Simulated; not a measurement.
# CoP (P4/mmm): further runs

Runs on CoP. Level: PBE. Tasks: single point.

Program: an electronic-structure code. These are calculated values, not measurements. Logs are shortened: lines on timing, memory, paths and dates and some standing lists are left out, and cuts for length are marked.

## 1. Starting point

Symmetry: P4/mmm, No. 123, tetragonal system. The conventional cell has a = 2.739 Å, b = 2.739 Å, c = 2.960 Å, α = 90.00°, β = 90.00°, γ = 90.00°. Around Co (site symmetry 4/mmm) lie 8 P at 2.44 Å and 4 Co at 2.74 Å. P (site symmetry 4/mmm) has 8 Co at 2.44 Å and 4 P at 2.74 Å as nearest neighbours.

The cell was built by a generator and needn't be a form met in nature.

## 2. Single point, PBE

Input file input.yaml:

```yaml
crystal:
  lattice:
    - [2.73911, 0.0, 0.0]
    - [0.0, 2.73911, 0.0]
    - [0.0, 0.0, 2.96042]
  atoms:
    - { symbol: Co, position: [0.0, 0.0, 0.0] }
    - { symbol: P, position: [0.5, 0.5, 0.5] }
hamiltonian:
  xc: pbe
  pseudopotentials: { kind: paw }
kpoints:
  mp_grid: { grid: [10, 10, 9] }
scf:
  occupations: { method: fermi_dirac, width: 0.05 }
output:
  forces: true
  stress: true
  eigenvalues: true
```

Potentials or basis: built-in PAW.

On the command line:

```bash
> dft run input.yaml --threads 2 --pin off --max-ram 5632MiB --backend cpu --events-out ev --progress --plain --runs-dir out
```

The program printed:

```text
Warning: RAYON_NUM_THREADS=2 ignored (pool sized by the plan → 2); use --threads N
Engine: dft, x86_64-unknown-linux-gnu
Pseudopotentials: kind: paw
Pseudopotential: Co, paw, valence charge 17, recommended cutoff 420 eV (normal), Co.paw
Pseudopotential: P, paw, valence charge 5, recommended cutoff 420 eV (normal), P.paw
Functional definition: PBE
  parameter kappa = 0.804
  parameter beta = 0.06672455060314922
  exchange = pbe_x(kappa = kappa, mu = beta*pi^2/3)
  correlation = pbe_c(beta = beta)
Crystal: 2 atoms, lattice volume = 22.211 Å³
Basis set: ecut = 420 eV, 453 PW (Γ), exchange–correlation on 40×40×40 points (8 copies of the dense FFT grid, shifted against one another)
Bands: 15, of which v1, the nominal top of the filled ones, is band 11 counted from 1 (10 counted from 0)
Symmetry: 16 space group operations
Space group: P4/mmm (ITA 123), of the structure as read, at distance tolerance 2.8e-5 Å
k-points: 105 of 900
Non-local potential: Co, projectors of the file, l = 0: 3, l = 1: 2, l = 2: 3, l = 3: 1
Non-local potential: P, projectors of the file, l = 0: 2, l = 1: 2, l = 2: 2
PAW form: soft (Blöchl's): semilocal exchange-correlation on the pseudo side does not see the compensation charge
PAW one-centre angular grid: Co, 590 points (default); XC on 64 Gauss nodes
PAW one-centre angular grid: P, 110 points (default); XC on 64 Gauss nodes
Initial density: superposition of atomic densities (neutral atoms: chi_scale 0, normalization atom), corrected by the library's trained network
Initial wavefunctions: pseudopotential atomic-orbital guess
Functional: x = pbe(κ = 0.804, μ = 0.2195149727645171), c = pbe(β = 0.06672455060314922)
SCF iter   1: F=—  HF=-5881.967001 eV  |F-HF|=—  |Δ(HF+E_count)|=         —  Δρ=9.96e-3  dr2=1.28e-2  ethr=1.77e-3  ⟨swp⟩=5.0  Hψ=8093  notcnv=0
preconditioner: auto → none  [metal: Δε(μ)=0.004 eV  Ē_g=8.770 eV  σ=0.050 eV  W_gap=0.02  n_scr=6 (ndim 8)  ℏωp=29.5 eV  f_vac=0.000  D(μ)=2.83/eV (n_scr^D=32)  sad-step TF]
SCF iter   2: F=—  HF=-5881.966487 eV  |F-HF|=—  |Δ(HF+E_count)|=   5.14e-4  Δρ=6.63e-3  dr2=6.89e-3  ethr=5.84e-5  ⟨swp⟩=1.5  Hψ=2481  notcnv=0
SCF iter   3: F=—  HF=-5881.965858 eV  |F-HF|=—  |Δ(HF+E_count)|=   6.29e-4  Δρ=8.87e-4  dr2=6.09e-5  ethr=3.13e-5  ⟨swp⟩=1.3  Hψ=1615  notcnv=0
SCF iter   4: F=—  HF=-5881.965828 eV  |F-HF|=—  |Δ(HF+E_count)|=   3.05e-5  Δρ=2.41e-4  dr2=3.82e-6  ethr=2.77e-7  ⟨swp⟩=2.4  Hψ=2230  notcnv=0
SCF iter   5: F=—  HF=-5881.965828 eV  |F-HF|=—  |Δ(HF+E_count)|=   5.31e-8  Δρ=4.52e-5  dr2=1.17e-7  ethr=1.74e-8  ⟨swp⟩=1.9  Hψ=2342  notcnv=0
SCF iter   6: F=-5881.965828 eV  HF=-5881.965828 eV  |F-HF|=1.63e-9  |Δ(HF+E_count)|=   1.46e-7  Δρ=6.50e-6  dr2=3.27e-9  ethr=4.55e-10  ⟨swp⟩=4.2  Hψ=5746  notcnv=0
SCF 1 converged in 6 iterations: F = -5881.965828 eV  dr2 = 3.27e-9
SCF converged after 6 iterations
Free energy (F): -5881.965828 eV
Harris-Foulkes:  -5881.965828 eV  (|F-HF|=1.63e-9)
Internal energy: -5881.943117 eV  (E = F + TS)
E sigma→0 (E₀):  -5881.954472 eV
Entropy (-TS):   -0.022711 eV (-11.356 meV/atom)
Fermi energy:    17.116203 eV
--- Per-component energies (eV) ---
  E_band       = -222.748938
  E_kinetic    = 528.792782
  E_local      = -3454.997212  (includes V_loc(G=0)·N_el)
  E_nonlocal   = 491.943010
  E_hartree    = 1490.535562
  E_xc         = -222.071427
  E_vxc        = -268.243448  (∫ρ·V_xc dr)
  E_paw        = -2087.314360  (= ΣΔE_a)
  E_vpaw       = -501.318239  (= ΣTr[D̂ρ^β])
  E_aug_tail   = 0.000086  (compensation charges beyond the density's cutoff)
  E_ewald      = -2628.831557
  E_smearing   = -0.022711  (= −TS)
  E_closure    = 0.000000  (closes the sum)
  Σ components = -5881.965828   (vs F -5881.965828, Δ=0.00e0)
--- Forces (eV/Å), atoms counted from 1 ---
  atom   1  Co    -0.00000000     0.00000000     0.00000000
  atom   2  P      0.00000000    -0.00000000     0.00000000
  max |Σ_I F_I| component: 1.28e-30 eV/Å
--- Stress (GPa, compression-positive) ---
       -0.363338       0.000000       0.000000
        0.000000      -0.363338       0.000000
        0.000000       0.000000      -2.787977
  P = ⅓ Tr σ = -1.1716 GPa (-11.716 kbar)
--- Band table (eV; the first three rows and the last of 105) ---
  k-point 0: bands = ["-77.8137", "-41.1215", "-41.1081", "-41.1081", "1.4123", "13.6090", "13.7482", "15.9503", "15.9503", "16.2071", "16.3214", "18.5234", "18.5234", "23.5717", "24.4586"]
  k-point 1: bands = ["-77.8135", "-41.1249", "-41.1078", "-41.1078", "1.5995", "12.9919", "13.8122", "15.6966", "15.6966", "16.0559", "16.2187", "18.9475", "18.9475", "24.3554", "24.8031"]
  k-point 2: bands = ["-77.8130", "-41.1336", "-41.1072", "-41.1072", "2.1424", "11.3274", "13.9808", "15.2309", "15.2309", "16.0170", "16.2480", "19.9136", "19.9136", "24.0793", "26.0776"]
  k-point 104: bands = ["-77.8013", "-41.1652", "-41.1652", "-41.1355", "9.8891", "10.5677", "10.5677", "11.4990", "16.4837", "16.9366", "18.1566", "18.1566", "18.5131", "19.9482", "19.9482"]
```

It took 0.62 s on 2 threads of Intel Xeon 6975P-C (Granite Rapids), shared host; peak memory 0.38 GiB.

Results:

```
Free energy            : -5881.9658 eV
Pressure               : -1.2 GPa
Band gap on the k mesh : none (metal or under the smearing width)
```

Stress tensor (GPa, compression positive):
```
-0.36  0.00  0.00
 0.00 -0.36  0.00
 0.00  0.00 -2.79
```

## 3. Single point, PBE, collinear spin, ferromagnetic start

input.yaml, as its differences from that of step 2:

```diff
@@ -6,3 +6,3 @@
   atoms:
-    - { symbol: Co, position: [0.0, 0.0, 0.0] }
+    - { symbol: Co, position: [0.0, 0.0, 0.0], spin: 2.0 }
     - { symbol: P, position: [0.5, 0.5, 0.5] }
@@ -11,2 +11,4 @@
   pseudopotentials: { kind: paw }
+magnetization:
+  spin_polarized: true
 kpoints:
@@ -19 +21,5 @@
   eigenvalues: true
+  write_density: true
+  write_potential: true
+  elf: true
+  volumetric_format: npy
```

Potentials or basis: built-in PAW.

On the command line:

```bash
> dft run input.yaml --threads 2 --pin off --max-ram 5632MiB --backend cpu --events-out ev --progress --plain --runs-dir out
```

The program printed:

```text
Warning: RAYON_NUM_THREADS=2 ignored (pool sized by the plan → 2); use --threads N
Engine: dft, x86_64-unknown-linux-gnu
Pseudopotentials: kind: paw
Pseudopotential: Co, paw, valence charge 17, recommended cutoff 420 eV (normal), Co.paw
Pseudopotential: P, paw, valence charge 5, recommended cutoff 420 eV (normal), P.paw
Functional definition: PBE
  parameter kappa = 0.804
  parameter beta = 0.06672455060314922
  exchange = pbe_x(kappa = kappa, mu = beta*pi^2/3)
  correlation = pbe_c(beta = beta)
Crystal: 2 atoms, lattice volume = 22.211 Å³
Basis set: ecut = 420 eV, 453 PW (Γ), exchange–correlation on 40×40×40 points (8 copies of the dense FFT grid, shifted against one another)
Bands: 16, of which v1, the nominal top of the filled ones, is band 11 counted from 1 (10 counted from 0)
Symmetry: 16 space group operations
Space group: P4/mmm (ITA 123), of the structure as read, at distance tolerance 2.8e-5 Å
Magnetic group: BNS 123.339 (UNI 999), of the structure as read, at distance tolerance 2.8e-5 Å
k-points: 105 of 900
Non-local potential: Co, projectors of the file, l = 0: 3, l = 1: 2, l = 2: 3, l = 3: 1
Non-local potential: P, projectors of the file, l = 0: 2, l = 1: 2, l = 2: 2
PAW form: soft (Blöchl's): semilocal exchange-correlation on the pseudo side does not see the compensation charge
PAW one-centre angular grid: Co, 590 points (default); XC on 64 Gauss nodes
PAW one-centre angular grid: P, 110 points (default); XC on 64 Gauss nodes
Initial density: superposition of atomic densities (chi_scale 0.1, normalization cell)
Starting moments: Σ|m| = 2 μB on 1 of 2 sites
Initial wavefunctions: pseudopotential atomic-orbital guess
Functional: x = pbe(κ = 0.804, μ = 0.2195149727645171), c = pbe(β = 0.06672455060314922)
SCF iter   1: F=—  HF=-5880.897790 eV  |F-HF|=—  |Δ(HF+E_count)|=         —  Δρ=9.68e-2 (↑9.68e-2 ↓3.04e-2)  dr2=8.57e-1  dr2_m=7.11e-1  M=1.181 μB ∫|m|=1.291 μB  β_m=0.30  ethr=3.10e-3  ⟨swp⟩=4.4  Hψ=16131  notcnv=0
Mixer restart at iter 1: flushing history
preconditioner: auto → none  [metal: Δε(μ)=0.012 eV  Ē_g=9.690 eV  σ=0.050 eV  W_gap=0.06  n_scr=6 (ndim 8)  ℏωp=29.5 eV  f_vac=0.000  D(μ)=1.32/eV (n_scr^D=18)  sad-step TF]
SCF iter   2: F=—  HF=-5880.603165 eV  |F-HF|=—  |Δ(HF+E_count)|=   2.95e-1  Δρ=6.14e-2 (↑4.79e-2 ↓6.14e-2)  dr2=1.08e-1  dr2_m=5.89e-1  M=1.060 μB ∫|m|=1.162 μB  β_m=0.47  ethr=3.10e-3  ⟨swp⟩=2.4  Hψ=6380  notcnv=0  defer=45
SCF iter   3: F=—  HF=-5881.392013 eV  |F-HF|=—  |Δ(HF+E_count)|=   7.89e-1  Δρ=4.76e-2 (↑4.05e-2 ↓4.76e-2)  dr2=3.42e-2  dr2_m=3.90e-1  M=0.928 μB ∫|m|=1.027 μB  β_m=0.20  ethr=4.89e-4  ⟨swp⟩=2.9  Hψ=6266  notcnv=0  defer=46
SCF iter   4: F=—  HF=-5881.744687 eV  |F-HF|=—  |Δ(HF+E_count)|=   3.53e-1  Δρ=3.84e-2 (↑3.84e-2 ↓3.59e-2)  dr2=6.52e-3  dr2_m=2.78e-1  M=0.789 μB ∫|m|=0.886 μB  β_m=0.32  ethr=1.55e-4  ⟨swp⟩=2.6  Hψ=7434  notcnv=0  defer=50
[... 8 lines left out ...]
SCF iter  13: F=-5881.976627 eV  HF=-5881.976627 eV  |F-HF|=1.39e-9  |Δ(HF+E_count)|=   3.30e-9  Δρ=2.16e-6 (↑1.10e-6 ↓2.16e-6)  dr2=1.45e-9  dr2_m=6.65e-11  M=0.411 μB ∫|m|=0.461 μB  ethr=3.65e-11  ⟨swp⟩=6.1  Hψ=18125  notcnv=0
SCF 1 converged in 13 iterations: F = -5881.976627 eV  dr2 = 1.45e-9
SCF converged after 13 iterations
Magnetization: 0.4108 μB (11.2054 up, 10.7946 down)
Absolute magnetization: 0.4608 μB (∫|ρ↑−ρ↓|, with the PAW one-centre terms)
Spin contamination: 0.0061 ħ² per cell (⟨S²⟩ above its minimum at these occupations)
Per-site moments (μB) at R_I (Å): [(0.42712374277802007, 1.005551431920826), (0.0028606042996520246, 1.005551431920826)]
Free energy (F): -5881.976627 eV
Harris-Foulkes:  -5881.976627 eV  (|F-HF|=1.39e-9)
Internal energy: -5881.958454 eV  (E = F + TS)
E sigma→0 (E₀):  -5881.967540 eV
Entropy (-TS):   -0.018174 eV (-9.087 meV/atom)
Fermi energy:    17.218629 eV
--- Per-component energies (eV) ---
  E_band       = -223.420218
  E_kinetic    = 528.715104
  E_local      = -3454.178983  (includes V_loc(G=0)·N_el)
  E_nonlocal   = 491.891267
  E_hartree    = 1489.751530
  E_xc         = -222.093991
  E_vxc        = -268.269176  (∫ρ·V_xc dr)
  E_paw        = -2087.211909  (= ΣΔE_a)
  E_vpaw       = -501.084468  (= ΣTr[D̂ρ^β])
  E_aug_tail   = 0.000085  (compensation charges beyond the density's cutoff)
  E_ewald      = -2628.831557
  E_smearing   = -0.018174  (= −TS)
  E_closure    = 0.000000  (closes the sum)
  Σ components = -5881.976627   (vs F -5881.976627, Δ=0.00e0)
--- Forces (eV/Å), atoms counted from 1 ---
  atom   1  Co     0.00000000     0.00000000     0.00000000
  atom   2  P      0.00000000     0.00000000     0.00000000
  max |Σ_I F_I| component: 3.16e-30 eV/Å
--- Stress (GPa, compression-positive) ---
        0.016822       0.000000       0.000000
        0.000000       0.016822       0.000000
        0.000000       0.000000      -0.083594
  P = ⅓ Tr σ = -0.0167 GPa (-0.167 kbar)
--- Band table (eV; the first three rows and the last of 210) ---
  k-point 0 ↑: bands = ["-78.1156", "-41.4460", "-41.4460", "-41.3289", "1.4258", "13.4264", "13.4491", "15.7534", "15.7534", "16.0015", "16.3425", "18.5365", "18.5365", "23.4937", "24.3606", "25.9620"]
  k-point 1 ↑: bands = ["-78.1153", "-41.4457", "-41.4457", "-41.3323", "1.6132", "12.8924", "13.4859", "15.5182", "15.5182", "15.9922", "16.0127", "18.9423", "18.9423", "24.2697", "24.7462", "26.0868"]
  k-point 2 ↑: bands = ["-78.1149", "-41.4451", "-41.4451", "-41.3408", "2.1568", "11.2967", "13.6419", "15.0739", "15.0739", "15.8514", "16.0411", "19.8877", "19.8877", "24.0262", "26.0630", "27.7968"]
  k-point 104 ↓: bands = ["-77.5944", "-40.9663", "-40.9663", "-40.9281", "9.9107", "10.6166", "10.6166", "11.5193", "16.6836", "17.2509", "18.1947", "18.1947", "18.5533", "20.0322", "20.0322", "20.0996"]
```

v_z.tsv:

```text
# z_ang	v_es[eV]	v_tot_up[eV]	v_tot_dn[eV]
# format = dft-planar-average/11
# xc	pbe
# density_cutoff_ev	1680
# datasets	Co=:simpson_from_first_knot:soft	P=:simpson_from_first_knot:soft
# lattice	2.739110000	0.000000000	0.000000000
# lattice	0.000000000	2.739110000	0.000000000
# lattice	0.000000000	0.000000000	2.960420000
# sites	2
# site	27	0.000000000	0.000000000	0.000000000
# site	15	1.369555000	1.369555000	1.480210000
0.000000	2.407974e0	-1.197748e1	-1.189339e1
0.148021	2.940695e0	-1.123215e1	-1.116135e1
0.296042	4.444009e0	-9.220425e0	-9.180715e0
0.444063	6.576238e0	-6.523636e0	-6.515009e0
0.592084	8.690878e0	-3.964170e0	-3.975017e0
0.740105	9.668880e0	-2.703875e0	-2.725746e0
[... 12 lines left out ...]
2.664378	4.444009e0	-9.220425e0	-9.180715e0
2.812399	2.940695e0	-1.123215e1	-1.116135e1
```

Wall time 2.5 s (2 threads of Intel Xeon 6975P-C (Granite Rapids), shared host); peak memory 0.41 GiB.

Results:

- Free energy: -5881.9766 eV
- Pressure: 0.0 GPa
- Band gap on the k mesh: none (metal or under the smearing width)
- Net moment: 0.41 μB per cell
- Absolute moment: 0.46 μB per cell
- Site moments: Co +0.43; P +0.00 μB

Caveat: a cell with one magnetic atom can't hold antiferromagnetic order, which such compounds often take.

## 4. Single point, PBE, collinear spin, random start

input.yaml, as its differences from that of step 3:

```diff
@@ -6,3 +6,3 @@
   atoms:
-    - { symbol: Co, position: [0.0, 0.0, 0.0], spin: 2.0 }
+    - { symbol: Co, position: [0.0, 0.0, 0.0], spin: 0.2 }
     - { symbol: P, position: [0.5, 0.5, 0.5] }
```

On the command line:

```bash
> dft run input.yaml --threads 2 --pin off --max-ram 5632MiB --backend cpu --events-out ev --progress --plain --runs-dir out
```

Wall time 2.8 s (2 threads of Intel Xeon 6975P-C (Granite Rapids), shared host); peak memory 0.42 GiB.

Results (log left out):

| Item | Value |
| --- | --- |
| Free energy | -5881.9766 eV |
| Pressure | 0.0 GPa |
| Band gap on the k mesh | none (metal or under the smearing width) |
| Net moment | 0.41 μB per cell |
| Absolute moment | 0.46 μB per cell |
| Site moments | Co +0.43; P +0.00 μB |

Stress tensor (GPa, compression positive):
```
 0.02  0.00  0.00
 0.00  0.02  0.00
 0.00  0.00 -0.08
```

Levels at points of the mesh, in eV from the Fermi level:
Spin up:
```
             k point  band 8  band 9  band 10  band 11  band 12  band 13  band 14  band 15
  (0.00, 0.00, 0.00)   -1.47   -1.47    -1.22    -0.88     1.32     1.32     6.28     7.14
 (0.00, -0.50, 0.00)   -2.97   -2.65    -1.28    -0.48     4.25     5.26     6.06     7.45
(-0.50, -0.50, 0.00)   -3.68   -2.45    -2.45    -0.77    -0.12     2.22     3.15    11.47
```
Spin down:
```
             k point  band 9  band 10  band 11  band 12  band 13  band 14
  (0.00, 0.00, 0.00)   -1.12    -0.94    -0.89     1.33     1.33     6.43
 (0.00, -0.50, 0.00)   -2.44    -0.92     0.17     4.39     5.34     6.05
(-0.50, -0.50, 0.00)   -2.15    -2.15     0.01     0.12     2.50     3.13
```

Caveat: a cell with one magnetic atom can't hold antiferromagnetic order, which such compounds often take.

## 5. Single point, PBE, collinear spin, ferromagnetic start

input.yaml, as its differences from that of step 4:

```diff
@@ -6,3 +6,3 @@
   atoms:
-    - { symbol: Co, position: [0.0, 0.0, 0.0], spin: 0.2 }
+    - { symbol: Co, position: [0.0, 0.0, 0.0], spin: 3.5 }
     - { symbol: P, position: [0.5, 0.5, 0.5] }
```

On the command line:

```bash
> dft run input.yaml --threads 2 --pin off --max-ram 5632MiB --backend cpu --events-out ev --progress --plain --runs-dir out
```

Run time: 2.8 s. Hardware: 2 threads of Intel Xeon 6975P-C (Granite Rapids), shared host; peak memory 0.42 GiB.

Results (log left out):

| Item | Value |
| --- | --- |
| Free energy | -5881.9766 eV |
| Pressure | 0.0 GPa |
| Band gap on the k mesh | none (metal or under the smearing width) |
| Net moment | 0.41 μB per cell |
| Absolute moment | 0.46 μB per cell |
| Site moments | Co +0.43; P +0.00 μB |

Stress tensor (GPa, compression positive):
```
 0.02  0.00  0.00
 0.00  0.02  0.00
 0.00  0.00 -0.08
```

Levels at points of the mesh, in eV from the Fermi level:
Spin up:
| k point | band 9 | band 10 | band 11 | band 12 | band 13 | band 14 |
| --- | --- | --- | --- | --- | --- | --- |
| (0.00, 0.00, 0.00) | -1.47 | -1.22 | -0.88 | 1.32 | 1.32 | 6.28 |
| (0.00, -0.50, 0.00) | -2.65 | -1.28 | -0.48 | 4.25 | 5.26 | 6.06 |
| (-0.50, -0.50, 0.00) | -2.45 | -2.45 | -0.77 | -0.12 | 2.22 | 3.15 |
Spin down:
```
             k point  band 8  band 9  band 10  band 11  band 12  band 13  band 14  band 15
  (0.00, 0.00, 0.00)   -1.12   -1.12    -0.94    -0.89     1.33     1.33     6.43     7.33
 (0.00, -0.50, 0.00)   -2.51   -2.44    -0.92     0.17     4.39     5.34     6.05     7.45
(-0.50, -0.50, 0.00)   -3.46   -2.15    -2.15     0.01     0.12     2.50     3.13    11.49
```

Caveat: a cell with one magnetic atom can't hold antiferromagnetic order, which such compounds often take.

## 6. Summary

| spin | gap on the mesh (eV) | pressure (GPa) | moment (μB) |
| --- | --- | --- | --- |
| off | none | -1.2 | - |
| collinear, ferromagnetic start | none | 0.0 | 0.41 |
| collinear, random start | none | 0.0 | 0.41 |

Alike in all rows: task single point; level PBE; potentials or basis built-in PAW; cell as given; k mesh 10 × 10 × 9; cutoff (eV) 420; smearing fermi-dirac 0.05 eV.

Every run on the cell as given and a fine mesh finds a metal.

Caveats: a cell with one magnetic atom can't hold antiferromagnetic order, which such compounds often take (some runs).

Absolute energies hang on the potentials; compare differences alone.
